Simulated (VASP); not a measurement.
# Mg2Si in VASP: a series of runs

One slab, Mg2Si, is run at these levels: PBE; tasks: work function.

Everything below comes from runs of VASP 6.6.1. Logs are shortened: lines on timing, memory, paths and dates and some standing lists are left out, and cuts for length are marked.

## Step 1: The slab as given

The cell holds a slab with vacuum, 6 atoms: a = 4.497 Å, b = 4.497 Å, c = 19.507 Å, α = 90.00°, β = 90.00°, γ = 120.00°.

The cell was built by a generator and needn't be a form met in nature.

## Step 2: Work function, PBE

INCAR

```
SYSTEM = Mg2Si
ALGO = Fast
DIPOL = 0.5 0.5 0.500
EDIFF = 1E-7
ENCUT = 520
GGA = PE
IDIPOL = 3
ISIF = 2
ISMEAR = 0
KPAR = 2
LASPH = .TRUE.
LCHARG = .TRUE.
LDIPOL = .TRUE.
LREAL = .FALSE.
LVACPOTAV = .TRUE.
LVHAR = .TRUE.
LWAVE = .FALSE.
NELM = 100
PREC = Accurate
SIGMA = 0.03
```

KPOINTS

```
k-points
0
G
  7 7 1
  0 0 0
```

POSCAR

```
Mg2Si                                   
1.0
    4.4967607000      0.0000000000      0.0000000000
   -2.2483804000      3.8943090000      0.0000000000
    0.0000000000      0.0000000000     19.5073436400
  Mg              Si            
     4     2
Direct
     0.0000000000000000    1.0000000000000000    0.3691150855310441
     0.3333330000000032    0.6666669999999968    0.4552550374614684
     0.6666669999999968    0.3333330000000032    0.5447449625385318
     0.0000000000000000    0.0000000000000000    0.6308849144689560
     0.6666669999999968    0.3333330000000032    0.4024098081537617
     0.3333330000000032    0.6666669999999968    0.5975901918462381
```

Potentials or basis: VASP PAW PBE potentials, release 64 (Mg, Si).

Run with:

```sh
$ cat potpaw_PBE.64/Mg/POTCAR potpaw_PBE.64/Si/POTCAR > POTCAR
$ mpirun -np 2 vasp_std > vasp.out
```

OUTCAR:

```text
SYSTEM = Mg2Si
   EDIFF = 1E-7
   ENCUT = 520
   GGA = PE
   ISIF = 2
   ISMEAR = 0
   LASPH = .TRUE.
   LREAL = .FALSE.
   NELM = 100
   PREC = Accurate

 ion  position               nearest neighbor table
   1  0.000  0.000  0.369-   5 2.68   5 2.68   5 2.68   2 3.09   2 3.09   2 3.09
   2  0.333  0.667  0.455-   6 2.78   5 2.79   5 2.79   5 2.79   1 3.09   1 3.09   1 3.09   3 3.13
                             3 3.13   3 3.13
   3  0.667  0.333  0.545-   5 2.78   6 2.79   6 2.79   6 2.79   4 3.09   4 3.09   4 3.09   2 3.13
                             2 3.13   2 3.13
   4  0.000  0.000  0.631-   6 2.68   6 2.68   6 2.68   3 3.09   3 3.09   3 3.09
   5  0.667  0.333  0.402-   1 2.68   1 2.68   1 2.68   3 2.78   2 2.79   2 2.79   2 2.79
   6  0.333  0.667  0.598-   4 2.68   4 2.68   4 2.68   2 2.78   3 2.79   3 2.79   3 2.79

  LATTYP: Found a hexagonal cell.
 ALAT       =     4.4967607000
 C/A-ratio  =     4.3380880019

  Lattice vectors:

 A1 = (   4.4967607000,   0.0000000000,   0.0000000000)
 A2 = (  -2.2483804000,   3.8943090000,   0.0000000000)
 A3 = (   0.0000000000,   0.0000000000,  19.5073436400)

Analysis of symmetry for initial positions (statically):
=====================================================================
 Subroutine PRICEL returns:
 Original cell was already a primitive cell.

 Routine SETGRP: Setting up the symmetry group for a
 hexagonal supercell.

 Subroutine GETGRP returns: Found 12 space group operations
 (whereof 12 operations were pure point group operations)
 out of a pool of 24 trial point group operations.

The static configuration has the point symmetry D_3d.

Analysis of symmetry for dynamics (positions and initial velocities):
=====================================================================
 Subroutine PRICEL returns:
 Original cell was already a primitive cell.

 Routine SETGRP: Setting up the symmetry group for a
 hexagonal supercell.

 Subroutine GETGRP returns: Found 12 space group operations
 (whereof 12 operations were pure point group operations)
 out of a pool of 24 trial point group operations.

The dynamic configuration has the point symmetry D_3d.

 Subroutine INISYM returns: Found 12 space group operations
 (whereof 12 operations are pure point group operations),
 and found     1 'primitive' translations

----------------------------------------------------------------------------------------

                                     Primitive cell

  volume of cell :     341.6082

  direct lattice vectors                    reciprocal lattice vectors
     4.496760700  0.000000000  0.000000000     0.222382303  0.128392485  0.000000000
    -2.248380400  3.894309000  0.000000000     0.000000000  0.256784965  0.000000000
     0.000000000  0.000000000 19.507343640     0.000000000  0.000000000  0.051262746

  length of vectors
     4.496760700  4.496760724 19.507343640     0.256784966  0.256784965  0.051262746

  position of ions in fractional coordinates (direct lattice)
     0.000000000  0.000000000  0.369115086
     0.333333000  0.666667000  0.455255037
     0.666667000  0.333333000  0.544744963
     0.000000000  0.000000000  0.630884914
     0.666667000  0.333333000  0.402409808
     0.333333000  0.666667000  0.597590192

  ion indices of the primitive-cell ions
   primitive index   ion index
                 1           1
                 2           2
                 3           3
                 4           4
                 5           5
                 6           6

----------------------------------------------------------------------------------------

 KPOINTS: k-points

Automatic generation of k-mesh.
 Grid dimensions read from file:
 generate k-points for:    7    7    1

 Generating k-lattice:

  Cartesian coordinates                     Fractional coordinates (reciprocal lattice)
     0.031768900  0.018341784  0.000000000     0.142857143  0.000000000  0.000000000
     0.000000000  0.036683566  0.000000000     0.000000000  0.142857143  0.000000000
     0.000000000  0.000000000  0.051262746     0.000000000  0.000000000  1.000000000

  Length of vectors
     0.036683567  0.036683566  0.051262746

  Shift w.r.t. Gamma in fractional coordinates (k-lattice)
     0.000000000  0.000000000  0.000000000

 Subroutine IBZKPT returns following result:
 ===========================================

 Found      8 irreducible k-points:

 Following reciprocal coordinates:
            Coordinates               Weight
  0.000000  0.000000  0.000000      1.000000
  0.142857  0.000000  0.000000      6.000000
  0.285714  0.000000  0.000000      6.000000
  0.428571 -0.000000  0.000000      6.000000
  0.142857  0.142857  0.000000      6.000000
  0.285714  0.142857  0.000000     12.000000
  0.428571  0.142857  0.000000      6.000000
  0.285714  0.285714  0.000000      6.000000
   k-points           NKPTS =      8   k-points in BZ     NKDIM =      8   number of bands    NBANDS=     12
   number of dos      NEDOS =    301   number of ions     NIONS =      6
   total plane-waves  NPLWV = 194400
   dimension x,y,z NGX =    36 NGY =   36 NGZ =  150
   dimension x,y,z NGXF=    72 NGYF=   72 NGZF=  300
   ions per type =               4   2
   NGX,Y,Z   is equivalent  to a cutoff of  13.31, 13.31, 12.78 a.u.
   NGXF,Y,Z  is equivalent  to a cutoff of  26.62, 26.62, 25.57 a.u.
 SYSTEM =  Mg2Si
   PREC   = accura    normal or accurate (medium, high low for compatibility)
   ISTART =      0    job   : 0-new  1-cont  2-samecut
   ICHARG =      2    charge: 1-file 2-atom 10-const
   ISPIN  =      1    spin polarized calculation?
   LNONCOLLINEAR =      F non collinear calculations
   LSORBIT =      F    spin-orbit coupling
   LASPH  =      T    aspherical Exc in radial PAW
   ENCUT  =  520.0 eV  38.22 Ry    6.18 a.u.   8.36  8.36 36.27*2*pi/ulx,y,z
   NELM   =    100;   NELMIN=  2; NELMDL= -5     # of ELM steps
   EDIFF  = 0.1E-06   stopping-criterion for ELM
   LREAL  =      F    real-space projection
   EDIFFG = 0.1E-05   stopping-criterion for IOM
   NSW    =      0    number of steps for IOM
   IBRION =     -1    ionic relax: 0-MD 1-quasi-New 2-CG
   NFREE  =      0    steps in history (QN), initial steepest desc. (CG)
   ISIF   =      2    stress and relaxation
   ISYM   =      2    0-nonsym 1-usesym 2-fastsym
   POTIM  = 0.5000    time-step for ionic-motion
   TEBEG  =    0.0;   TEEND  =   0.0 temperature during run
   PSTRESS=    0.0 pullay stress
   NELECT =      16.0000    total number of electrons
   NUPDOWN=      -1.0000    fix difference up-down
   EMIN   =  10.00;   EMAX   =-10.00  energy-range for DOS
   EFERMI =   0.00;   METHOD = LEGACY
   ISMEAR =     0;   SIGMA  =   0.03  broadening in eV -4-tet -1-fermi 0-gaus
   EFERMI_NEDOS =   21; number of points for ismear=-14 and -15
   IALGO  =     68    algorithm
   IMIX   =      4    mixing-type and parameters
     AMIX     =   0.40;   BMIX     =  1.00
     AMIX_MAG =   1.60;   BMIX_MAG =  1.00
  volume/ion in A,a.u.               =      56.93       384.21
  Fermi-wavevector in a.u.,A,eV,Ry     =   0.590118  1.115161  4.738080  0.348239
  Thomas-Fermi vector in A             =   1.638035
   LORBIT       =      0    0 simple, 1 ext, 2 COOP (PROOUT), +10 PAW based schemes
   GGA     = PE    functional components
   LHFCALC =     F    Hartree Fock is set to
   AEXX    =    0.0000 exact exchange contribution
   IVDW    =     0    specifies the selected vdW correction
   LEPSILON=     F    determine dielectric tensor
   LRPA    =     F    only Hartree local field effects (RPA)
 non-spin polarized calculation
 RMM-DIIS sequential band-by-band and
 Gauss-broadening in eV      SIGMA  =   0.03
  energy-cutoff  :      520.00
  volume of cell :      341.61
 maximum number of plane-waves:      9271
 NGX is ok and might be reduce to    36
   NGX = 17   NGY = 17   NGZ = 73

 number of electron      15.9999999 magnetization

 dipolmoment           0.000000      0.000000     -0.000000 electrons x Angstroem

 Free energy of the ion-electron system (eV)
  ---------------------------------------------------
  ext. energy  EPLUGINS =         0.00000000
  ---------------------------------------------------
  free energy    TOTEN  =       -16.50728090 eV

  energy without entropy =      -16.50728090  energy(sigma->0) =      -16.50728090

 E-fermi :  -0.6757     XC(G=0):  -4.0678

 val. band max:       -0.8251692830   @ k =   0.0000   0.0000   0.0000
 cond. band min:      -0.0267818267   @ k =   0.4286  -0.0000   0.0000
 fundamental gap:      0.7983874563
 Fermi energy:        -0.6756716130

 k-point     1 :       0.0000    0.0000    0.0000
  band No.  band energies     occupation
      1      -9.3814      2.00000
      2      -8.6409      2.00000
      3      -4.1923      2.00000
      4      -2.1197      2.00000
      5      -1.1469      2.00000
      6      -1.1469      2.00000
      7      -0.8252      2.00000
      8      -0.8252      2.00000
      9       0.4611      0.00000
     10       1.0695      0.00000
     11       1.9551      0.00000
     12       2.0079      0.00000

 k-point     2 :       0.1429    0.0000    0.0000
  band No.  band energies     occupation
      1      -9.2203      2.00000
      2      -8.4987      2.00000
      3      -4.0281      2.00000
      4      -2.5180      2.00000
      5      -1.9676      2.00000
      6      -1.6743      2.00000
      7      -1.5084      2.00000
      8      -1.0166      2.00000
      9       0.7977      0.00000
     10       1.1598      0.00000
     11       1.4145      0.00000
     12       2.4060      0.00000

 k-point     3 :       0.2857    0.0000    0.0000
  band No.  band energies     occupation
      1      -8.7677      2.00000
      2      -8.1253      2.00000
      3      -3.9731      2.00000
      4      -3.7196      2.00000
      5      -3.2153      2.00000
      6      -2.0118      2.00000
      7      -1.5385      2.00000
      8      -1.4197      2.00000
      9       0.3115      0.00000
     10       0.5541      0.00000
     11       1.4183      0.00000
     12       1.5250      0.00000

 k-point     4 :       0.4286   -0.0000    0.0000
  band No.  band energies     occupation
      1      -8.1874      2.00000
      2      -7.7832      2.00000
      3      -4.9732      2.00000
      4      -4.5963      2.00000
      5      -2.7045      2.00000
      6      -2.3011      2.00000
      7      -1.7089      2.00000
      8      -1.6796      2.00000
      9      -0.0268      0.00000
     10       0.2099      0.00000
     11       0.7795      0.00000
     12       1.4710      0.00000

 k-point     5 :       0.1429    0.1429    0.0000
  band No.  band energies     occupation
      1      -8.9121      2.00000
      2      -8.2383      2.00000
      3      -3.7370      2.00000
      4      -3.3919      2.00000
      5      -3.0381      2.00000
      6      -2.0479      2.00000
      7      -1.8000      2.00000
      8      -1.5598      2.00000
      9       1.0906      0.00000
     10       1.1716      0.00000
     11       1.6579      0.00000
     12       2.0331      0.00000

 k-point     6 :       0.2857    0.1429    0.0000
  band No.  band energies     occupation
      1      -8.3740      2.00000
      2      -7.8532      2.00000
      3      -4.4827      2.00000
      4      -4.1431      2.00000
      5      -3.1634      2.00000
      6      -2.7520      2.00000
      7      -2.3621      2.00000
      8      -1.3972      2.00000
      9       0.5303      0.00000
     10       1.1316      0.00000
     11       1.3234      0.00000
     12       1.9558      0.00000

 k-point     7 :       0.4286    0.1429    0.0000
  band No.  band energies     occupation
      1      -7.9647      2.00000
      2      -7.7135      2.00000
      3      -4.9738      2.00000
      4      -4.6539      2.00000
      5      -3.2289      2.00000
      6      -2.7250      2.00000
      7      -2.1843      2.00000
      8      -1.7370      2.00000
      9       0.4225      0.00000
     10       0.9644      0.00000
     11       1.1226      0.00000
     12       1.9649      0.00000

 k-point     8 :       0.2857    0.2857    0.0000
  band No.  band energies     occupation
      1      -7.8990      2.00000
      2      -7.6637      2.00000
      3      -4.5923      2.00000
      4      -4.4419      2.00000
      5      -3.9085      2.00000
      6      -3.5548      2.00000
      7      -2.1881      2.00000
      8      -1.5501      2.00000
      9       0.2375      0.00000
     10       1.1681      0.00000
     11       2.2094      0.00000
     12       2.3112      0.00000

------------------------ aborting loop because EDIFF is reached ----------------------------------------

  FORCE on cell =-STRESS in cart. coord.  units (eV):
  Direction    XX          YY          ZZ          XY          YZ          ZX
  --------------------------------------------------------------------------------------
  -------------------------------------------------------------------------------------
  Total       -1.0041875     -1.0041875      0.0273260      0.0000000     -0.0000000     -0.0000000
  in kB       -4.7097416     -4.7097416      0.1281617      0.0000001     -0.0000000     -0.0000000
  external PRESSURE =      -3.0971072 kB  Pullay stress =       0.0000000 kB

 VOLUME and BASIS-vectors are now :
 -----------------------------------------------------------------------------
  energy-cutoff  :      520.00
  volume of cell :      341.61
      direct lattice vectors                 reciprocal lattice vectors
     4.496760700  0.000000000  0.000000000     0.222382303  0.128392485  0.000000000
    -2.248380400  3.894309000  0.000000000     0.000000000  0.256784965  0.000000000
     0.000000000  0.000000000 19.507343640     0.000000000  0.000000000  0.051262746

 POSITION                                       TOTAL-FORCE (eV/Angst)
 -----------------------------------------------------------------------------------
      0.00000      0.00000      7.20045        -0.000000      0.000000     -0.004076
     -0.00000      2.59621      8.88082         0.000000     -0.000000     -0.009710
      2.24838      1.29810     10.62653        -0.000000      0.000000      0.009710
      0.00000      0.00000     12.30689        -0.000000      0.000000      0.004076
      2.24838      1.29810      7.84995         0.000000      0.000000      0.000791
     -0.00000      2.59621     11.65740        -0.000000     -0.000000     -0.000791
 -----------------------------------------------------------------------------------
    total drift:                               -0.000000      0.000000      0.000000

  FREE ENERGIE OF THE ION-ELECTRON SYSTEM (eV)
  ---------------------------------------------------
  free  energy   TOTEN  =       -16.5072808960 eV

  energy  without entropy=      -16.5072808960  energy(sigma->0) =      -16.50728090

 vacuum level on the upper side and lower side of the slab         2.610         2.610
```

Wall time 48 s (2 MPI ranks of Intel Xeon Platinum 8375C at 2.90GHz (Ice Lake), shared host); peak memory 0.44 GiB.

Results:

| Item | Value |
| --- | --- |
| Free energy | -16.5073 eV |
| Largest force | 0.010 eV/Å |
| Band gap on the k mesh | 0.80 eV, indirect (least direct gap 1.29 eV) |
| Ionisation potential of the upper face | 3.44 eV |

Forces in eV/Å, atoms in the order of the input:
```
Mg   0.000  0.000 -0.004
Mg   0.000  0.000 -0.010
Mg   0.000  0.000  0.010
Mg   0.000  0.000  0.004
Si   0.000  0.000  0.001
Si   0.000  0.000 -0.001
```

A hybrid or GW would open this gap; PBE tends to underestimate it.

(Part 1 of 2 ends here.)
